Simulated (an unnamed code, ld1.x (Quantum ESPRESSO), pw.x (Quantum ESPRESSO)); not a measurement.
From atom to crystal: PAW potential for silver (Ag)

silver (Ag), PAW, made with ld1.x (Quantum ESPRESSO) 7.5 (PBEsol, scalar-relativistic). Core [Ar] 3d10, reference 4s2 4p6 4d10 5s0 5p0 (charge +1). Waves: 4s (bound): rcut 1.20, rcutus 1.65 bohr; 5s (bound, empty): rcut 1.20, rcutus 1.65 bohr; 4p (bound): rcut 1.35, rcutus 1.55 bohr; 5p (bound, empty): rcut 1.35, rcutus 1.55 bohr; 4d (bound): rcut 1.45, rcutus 2.92 bohr; 4d channel at -0.7 Ry: rcut 1.45, rcutus 2.92 bohr. Local part: all-electron potential smoothed inside 1.60 bohr (lloc = -2). Core correction: Bessel-smoothed model core inside 1.05 bohr. Augmentation charge: PSQ, inside the norm-conserving radii.

Atomic tests: configuration tests: test run stopped at test 1 of 7 (negative rho); lowest eigenvalue of the overlap operator: -0.00 (d channel); it is negative, so in a basis up to 400 Ry S is not positive definite; density cutoff estimated by the generator: 246 Ry.

Crystal test: fcc Ag in pw.x 7.5, no spin, 14³ k-points, Fermi–Dirac smearing 0.01 Ry, cutoffs 75/600 Ry. The lattice is a test structure that the element need not adopt, and mesh and smearing are coarse.

pw.x input:

```
&control
  calculation='scf', prefix='x', pseudo_dir='./', outdir='./tmp', tstress=.true., disk_io='none'
/
&system
  ibrav=0, nat=1, ntyp=1, ecutwfc=75, ecutrho=600, nbnd=18,
  occupations='smearing', smearing='fd', degauss=0.01
/
&electrons
  conv_thr=1e-09, mixing_beta=0.4, electron_maxstep=70
/
ATOMIC_SPECIES
Ag 1.0 Ag.UPF
CELL_PARAMETERS angstrom
  0.00000000 2.02984412 2.02984412
  2.02984412 0.00000000 2.02984412
  2.02984412 2.02984412 0.00000000
ATOMIC_POSITIONS crystal
Ag 0.0000 0.0000 0.0000
K_POINTS automatic
14 14 14 0 0 0
```

```bash
pw.x < Ag.scf.in > Ag.scf.out
```

Question: How does the run end?

Answer: Failed (cdiaghg: S matrix not positive definite). The atomic test gives a lowest overlap eigenvalue of -0.00 in the d channel. The largest radius (2.92 bohr) exceeds half the bond length (2.71 bohr), so the spheres overlap, which is one possible source of error among others. The ghost test of this file was not conclusive. Its overlap operator is not positive definite. Atomic configuration tests: test run stopped at test 1 of 7 (negative rho). The log shows:

```
Message from routine setup:
     using ibrav=0 with symmetry is DISCOURAGED, use correct ibrav instead
     lattice parameter (alat)  =       5.4247  a.u.
     unit-cell volume          =     112.8794 (a.u.)^3
     number of electrons       =        19.00
     number of Kohn-Sham states=           18
     kinetic-energy cutoff     =      75.0000  Ry
     charge density cutoff     =     600.0000  Ry
     scf convergence threshold =      1.0E-09
     Exchange-correlation= SLA  PW   PSX  PSC
     number of k points=   104  Fermi-Dirac smearing, width (Ry)=  0.0100
     iteration #  1     ecut=    75.00 Ry     beta= 0.40
     negative rho (up, down):  4.075E+00 0.000E+00
     total energy              =    -546.89694718 Ry
     estimated scf accuracy    <     293.13894963 Ry
     iteration #  2     ecut=    75.00 Ry     beta= 0.40
     negative rho (up, down):  7.916E+00 0.000E+00
     total energy              =    -721.46330498 Ry
     estimated scf accuracy    <     201.29211970 Ry
     iteration #  3     ecut=    75.00 Ry     beta= 0.40
     Error in routine cdiaghg (55):
     S matrix not positive definite
```
